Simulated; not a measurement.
Input

```yaml
crystal:
  lattice:
    - [6.1559491183, 0.0, 0.0]
    - [-3.0779745591, 5.3312083209, 0.0]
    - [0.0, 0.0, 3.7735968095]
  atoms:
    - { symbol: Yb, position: [0.0, 0.0, 0.0] }
    - { symbol: Yb, position: [0.3333333333, 0.6666666667, 0.5] }
    - { symbol: Yb, position: [0.6666666667, 0.3333333333, 0.5] }
hamiltonian:
  xc: rpbe
  pseudopotentials:
    kind: paw
    paw:
      Yb: "pseudopotentials/Yb.paw"
basis:
  ecutwfc: 420
  fft_grid_basis: typed
kpoints:
  mp_grid: { grid: [6, 6, 8], shift: [0, 0, 0] }
magnetization:
  spin_polarized: false
scf:
  occupations: { method: fermi_dirac, width: 0.1 }
relax:
  max_steps: 60
  f_tol: 0.01
  cell: {}
output:
  write_density: true
  write_potential: true
  elf: true
  volumetric_format: npy
```

and its output:

```
Engine: dft, aarch64-unknown-linux-gnu
Pseudopotentials: kind: paw
Pseudopotential: Yb, paw, valence charge 24, recommended cutoff 420 eV (normal) 
Functional definition: RPBE
  parameter kappa = 0.804
  parameter beta = 0.06672455060314922
  exchange = rpbe_x(kappa = kappa, mu = beta*pi^2/3)
  correlation = pbe_c(beta = beta)
Crystal: 3 atoms, lattice volume = 123.844 Å³
Basis set: ecut = 420 eV, 2419 PW (Γ), exchange–correlation on 90×90×54 points (8 copies of the dense FFT grid, shifted against one another)
Bands: 44, of which v1, the nominal top of the filled ones, is band 36 counted from 1 (35 counted from 0)
Symmetry: 24 space group operations
Space group: P6/mmm (ITA 191), of the structure as read, at distance tolerance 5.0e-5 Å
k-points: 35 of 288
Non-local potential: Yb, projectors of the file, l = 0: 3, l = 1: 2, l = 2: 2, l = 3: 3
PAW form: soft (Blöchl's): semilocal exchange-correlation on the pseudo side does not see the compensation charge
PAW frozen core: Yb, regenerated for the run's functional, and the local potential with it (the file was generated under x = pbe(κ = 0.804, μ = 0.2195149727645171), c = pbe(β = 0.06672455060314922))
PAW one-centre angular grid: Yb, 590 points (default); XC on 64 Gauss nodes
Initial density: superposition of atomic densities (neutral atoms: chi_scale 0, normalization atom), corrected by the library's trained network
Initial wavefunctions: pseudopotential atomic-orbital guess
Functional: x = rpbe, c = pbe(β = 0.06672455060314922)
SCF iter   1: F=—  HF=-41421.527666 eV  |F-HF|=—  |Δ(HF+E_count)|=         —  Δρ=7.26e-3  dr2=6.46e-2  ethr=1.77e-3  ⟨swp⟩=6.5  Hψ=5625  notcnv=0
SCF iter   2: F=—  HF=-41421.484092 eV  |F-HF|=—  |Δ(HF+E_count)|=   4.36e-2  Δρ=2.81e-3  dr2=1.07e-2  ethr=8.98e-5  ⟨swp⟩=1.9  Hψ=2950  notcnv=0
SCF iter   3: F=—  HF=-41421.477970 eV  |F-HF|=—  |Δ(HF+E_count)|=   6.12e-3  Δρ=1.66e-3  dr2=3.94e-3  ethr=1.48e-5  ⟨swp⟩=1.1  Hψ=1542  notcnv=0
SCF iter   4: F=—  HF=-41421.476347 eV  |F-HF|=—  |Δ(HF+E_count)|=   1.62e-3  Δρ=3.67e-4  dr2=1.82e-4  ethr=5.48e-6  ⟨swp⟩=2.4  Hψ=2823  notcnv=0
SCF iter   5: F=—  HF=-41421.476387 eV  |F-HF|=—  |Δ(HF+E_count)|=   3.96e-5  Δρ=1.78e-4  dr2=7.44e-5  ethr=2.53e-7  ⟨swp⟩=2.2  Hψ=2441  notcnv=0
SCF iter   6: F=—  HF=-41421.476389 eV  |F-HF|=—  |Δ(HF+E_count)|=   2.37e-6  Δρ=8.76e-5  dr2=1.15e-5  ethr=1.03e-7  ⟨swp⟩=2.0  Hψ=2362  notcnv=0
SCF iter   7: F=—  HF=-41421.476387 eV  |F-HF|=—  |Δ(HF+E_count)|=   2.62e-6  Δρ=3.78e-5  dr2=1.80e-6  ethr=1.59e-8  ⟨swp⟩=2.1  Hψ=2671  notcnv=0
SCF iter   8: F=—  HF=-41421.476386 eV  |F-HF|=—  |Δ(HF+E_count)|=   5.42e-7  Δρ=1.15e-5  dr2=1.21e-7  ethr=2.51e-9  ⟨swp⟩=2.0  Hψ=2460  notcnv=0
...
SCF converged after 8 iterations
Free energy (F): -41421.499134 eV
Harris-Foulkes:  -41421.499134 eV  (|F-HF|=7.28e-12)
Internal energy: -41421.205109 eV  (E = F + TS)
E sigma→0 (E₀):  -41421.352122 eV
Entropy (-TS):   -0.294025 eV (-98.008 meV/atom)
Fermi energy:    9.850825 eV
--- Per-component energies (eV) ---
  E_band       = -69.498228
  E_kinetic    = 1057.431342
  E_local      = -19372.639832  (includes V_loc(G=0)·N_el)
  E_nonlocal   = 1652.175086
  E_hartree    = 8425.654641
  E_xc         = -488.291012
  E_vxc        = -605.987462  (∫ρ·V_xc dr)
  E_paw        = -22100.507376  (= ΣΔE_a)
  E_vpaw       = 348.213277  (= ΣTr[D̂ρ^β])
  E_aug_tail   = 0.000009  (compensation charges beyond the density's cutoff)
  E_ewald      = -10594.589849
  E_core_change = -0.438118  (= ΣΔE_core)
  E_smearing   = -0.294025  (= −TS)
  E_closure    = -0.000000  (closes the sum)
  Σ components = -41421.499134   (vs F -41421.499134, Δ=0.00e0)
--- Forces (eV/Å), atoms counted from 1 ---
  atom   1  Yb    -0.00000000     0.00000000     0.00000000
  atom   2  Yb    -0.00000000     0.00000000    -0.00000000
  atom   3  Yb     0.00000000    -0.00000000     0.00000000
  max |Σ_I F_I| component: 3.47e-18 eV/Å
--- Stress (GPa, compression-positive) ---
       -0.012100      -0.000000       0.000000
       -0.000000      -0.012100       0.000000
        0.000000       0.000000      -0.035226
  P = ⅓ Tr σ = -0.0198 GPa (-0.198 kbar)
--- Band table (eV; the first three rows and the last of 35) ---
  k-point 0: bands = ["-41.9759", "-41.9579", "-41.9527", "-14.4531", "-14.4531", "-14.3405", "-14.3405", "-14.2601", "-14.2074", "-14.2063", "-14.2063", "-14.1897", "4.8721", "9.1488", "9.2504", "9.2608", "9.2608", "9.2710", "9.2729", "9.2729", "9.3132", "9.3340", "9.3340", "9.3407", "9.3407", "9.3492", "9.3492", "9.3511", "9.3511", "9.3709", "9.3717", "9.3758", "9.3820", "9.3919", "9.5616", "10.0241", "10.0241", "10.0660", "10.0660", "10.2735", "12.1938", "13.1460", "13.1460", "13.9220"]
  k-point 1: bands = ["-41.9748", "-41.9569", "-41.9518", "-14.4496", "-14.4496", "-14.3328", "-14.3328", "-14.2891", "-14.2409", "-14.2190", "-14.2081", "-14.2081", "5.1124", "9.1944", "9.2534", "9.2675", "9.2675", "9.2747", "9.2747", "9.2867", "9.2985", "9.3337", "9.3337", "9.3345", "9.3345", "9.3461", "9.3461", "9.3506", "9.3506", "9.3589", "9.3697", "9.3712", "9.3718", "9.3816", "9.7899", "10.0189", "10.0189", "10.0423", "10.0423", "10.6632", "12.3565", "12.9981", "12.9981", "13.5794"]
  k-point 2: bands = ["-41.9721", "-41.9545", "-41.9497", "-14.4411", "-14.4411", "-14.3577", "-14.3214", "-14.3124", "-14.3124", "-14.2889", "-14.2144", "-14.2144", "5.7953", "9.2339", "9.2608", "9.2762", "9.2762", "9.2774", "9.2866", "9.2866", "9.3125", "9.3199", "9.3199", "9.3246", "9.3246", "9.3260", "9.3419", "9.3419", "9.3442", "9.3629", "9.3629", "9.3665", "9.3720", "9.3768", "9.9582", "9.9582", "10.0002", "10.0002", "10.1332", "11.7779", "12.6687", "12.7255", "12.7255", "12.8433"]
  k-point 34: bands = ["-41.9597", "-41.9597", "-41.9466", "-14.5085", "-14.4245", "-14.4245", "-14.3882", "-14.3336", "-14.3336", "-14.2592", "-14.2592", "-14.2125", "8.6382", "9.0148", "9.0148", "9.2519", "9.2519", "9.2602", "9.2713", "9.2713", "9.2799", "9.3011", "9.3011", "9.3148", "9.3203", "9.3203", "9.3242", "9.3312", "9.3312", "9.3643", "9.3643", "9.3852", "9.3874", "9.3884", "9.4953", "9.4953", "9.8100", "9.8100", "10.0390", "11.9764", "11.9764", "12.2041", "12.2041", "12.2733"]
--- Relaxed structure (4 steps of the walk, 4 accepted, 1 SCFs on fresh bases) ---
  F+E_penalty+E_count = -41421.49913400 eV   max|allowed force component| = 4.626e-18 eV/Å   (the final SCF, on the basis selected at the relaxed cell)
  cell:  # Å, volume = 116.5139 Å³
    - [6.079044316572357, -2.8506781925476792e-11, 0.0]
    - [-3.0395221582614913, 5.264606808897327, 0.0]
    - [0.0, 0.0, 3.640630231797446]
  atoms:
    - { symbol: Yb, position: [2.126043936322162e-35, 6.020930054690822e-36, 0.0] }
    - { symbol: Yb, position: [0.3333333333333333, 0.6666666666666666, 0.5000000000000001] }
    - { symbol: Yb, position: [0.6666666666666666, 0.33333333333333337, 0.5000000000000001] }
```

Run time: the RPBE relaxation behind this (3 atoms in its input) took 41 s of wall time on 2 threads of Arm Neoverse V1. The host was shared with other jobs. The program was a development build.
